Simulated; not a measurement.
Method: PBEsol, scalar-relativistic; no spin polarisation; PAW, 420 eV, Γ-centred 10×10×10 mesh, 0.05 eV Gaussian smearing. The datasets are the program's generated set soft_2.

A compound PdX has these computed properties.

```yaml
Space_group: Fm-3m (No. 225)
Conventional_cell: a = 5.463 Å, b = 5.463 Å, c = 5.463 Å, α = 90.00°, β = 90.00°, γ = 90.00°
Volume: 20.38 Å³/atom
Band_gap: zero (metallic)
Density_of_states_at_the_Fermi_level: 0.53 states/(eV·atom)
Formation_energy_from_the_elements_0_K_uncorrected: -0.24 eV/atom
Bulk_modulus_Birch–Murnaghan: 117 GPa
Pressure_derivative_B0′: 5.1
```

Sites: Pd on 4b, X on 4a.

Problem. Which element is X?
A. I
B. Sb
C. Sn
D. In

Solution. B. X is Sb, so the compound is PdSb.

The start was a prototype's sites filled with these elements. The Crystallography Open Database lists the compound in space group P63/mmc, so this is a trial structure.

Scalar-relativistic only: spin–orbit splittings of the heavy atoms' levels are missing. The cell is a metal with an odd number of electrons, and spin polarisation wasn't tried.

Time and hardware: 5 of the runs behind this (PBEsol single point; inputs of 2 atoms) needed 1.4 to 5.2 s of wall time each (median 1.4 s), on 4 threads of Arm Neoverse N1. The hosts were shared with other jobs. The program was a development build.
